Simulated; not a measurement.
Input, command and steps of a relaxation.

```yaml
crystal:
  lattice:
    - [3.4684243249, 0.0, 0.0]
    - [-1.7342121625, 3.0037435765, 0.0]
    - [0.0, 0.0, 4.9548923083]
  atoms:
    - { symbol: Al, position: [0.0, 0.0, 0.0] }
    - { symbol: Al, position: [0.0, 0.0, 0.5] }
    - { symbol: Ir, position: [0.3333333333, 0.6666666667, 0.25] }
    - { symbol: Ir, position: [0.6666666667, 0.3333333333, 0.75] }
basis:
  ecutwfc: 420
kpoints:
  mp_grid: { grid: [6, 6, 4] }
hamiltonian:
  xc: pbe
scf:
  occupations: { method: gaussian, width: 0.1 }
  lower_state_search: "off"
output:
  forces: true
  stress: true
  eigenvalues: true
relax:
  adjacent_minimum: "off"
  f_tol: 0.04
  max_steps: 70
  cell: { stress_tol: 0.4 }
```

```bash
dft run input.yaml --threads 1 --pin off --max-ram 2560MiB --backend cpu --events-out ev --progress --plain --runs-dir out
```

The calculation used DFT PBE, scalar-relativistic, plane waves, PAW.

Of 5 frames 5 are shown, positions in Å and forces in eV/Å; the SCF threshold varies from step to step. Steps run on the plane waves of an earlier cell, with a Pulay correction in the pressure. The basis is chosen afresh for the last frame, the zero of the energies, and at times for earlier ones too; energy and pressure step there, also at an unchanged geometry. Here that happened at step 5 (-4 meV/atom, 0.4 GPa); the frames before carry an error of that size.

```xyz
4
Lattice="3.4684 0.0000 0.0000 -1.7342 3.0037 0.0000 0.0000 0.0000 4.9549" Properties=species:S:1:pos:R:3:forces:R:3 pbc="T T T" step=1 free_energy_over_end_meV_per_atom=451.28 pressure_GPa=55.31
Al    0.0000    0.0000    0.0000    0.0000    0.0000    0.0000
Al    0.0000    0.0000    2.4774    0.0000    0.0000    0.0000
Ir    0.0000    2.0025    1.2387    0.0000    0.0000    0.0000
Ir    1.7342    1.0012    3.7162    0.0000    0.0000    0.0000
4
Lattice="3.6412 0.0000 0.0000 -1.8206 3.1533 0.0000 0.0000 0.0000 5.0887" Properties=species:S:1:pos:R:3:forces:R:3 pbc="T T T" step=2 free_energy_over_end_meV_per_atom=73.78 pressure_GPa=17.28
Al    0.0000    0.0000    0.0000    0.0000    0.0000    0.0000
Al    0.0000    0.0000    2.5444    0.0000    0.0000    0.0000
Ir    0.0000    2.1022    1.2722    0.0000    0.0000    0.0000
Ir    1.8206    1.0511    3.8165    0.0000    0.0000    0.0000
4
Lattice="3.7468 0.0000 0.0000 -1.8734 3.2448 0.0000 0.0000 0.0000 5.1058" Properties=species:S:1:pos:R:3:forces:R:3 pbc="T T T" step=3 free_energy_over_end_meV_per_atom=8.68 pressure_GPa=4.07
Al    0.0000    0.0000    0.0000    0.0000    0.0000    0.0000
Al    0.0000    0.0000    2.5529    0.0000    0.0000    0.0000
Ir    0.0000    2.1632    1.2764    0.0000    0.0000    0.0000
Ir    1.8734    1.0816    3.8293    0.0000    0.0000    0.0000
4
Lattice="3.7888 0.0000 0.0000 -1.8944 3.2812 0.0000 0.0000 0.0000 5.1140" Properties=species:S:1:pos:R:3:forces:R:3 pbc="T T T" step=4 free_energy_over_end_meV_per_atom=4.03 pressure_GPa=-0.35
Al    0.0000    0.0000    0.0000    0.0000    0.0000    0.0000
Al    0.0000    0.0000    2.5570    0.0000    0.0000    0.0000
Ir    0.0000    2.1875    1.2785    0.0000    0.0000    0.0000
Ir    1.8944    1.0937    3.8355    0.0000    0.0000    0.0000
4
Lattice="3.7888 0.0000 0.0000 -1.8944 3.2812 0.0000 0.0000 0.0000 5.1140" Properties=species:S:1:pos:R:3:forces:R:3 pbc="T T T" step=5 free_energy_over_end_meV_per_atom=0.00 pressure_GPa=0.08
Al    0.0000    0.0000    0.0000    0.0000    0.0000    0.0000
Al    0.0000    0.0000    2.5570    0.0000    0.0000    0.0000
Ir    0.0000    2.1875    1.2785    0.0000    0.0000    0.0000
Ir    1.8944    1.0937    3.8355    0.0000    0.0000    0.0000
```

The start puts this composition into another compound's structure type, which needn't suit it. At the end the space group is P6_3/mmc (tolerance 0.05 Å).

Time: 9.3 s on 1 thread of Intel(R) Xeon(R) Platinum 8488C (Sapphire Rapids), on a shared host, peak memory 0.38 GiB.

The k mesh is coarse. Spin–orbit coupling is left out, which can shift energies with elements as heavy as these.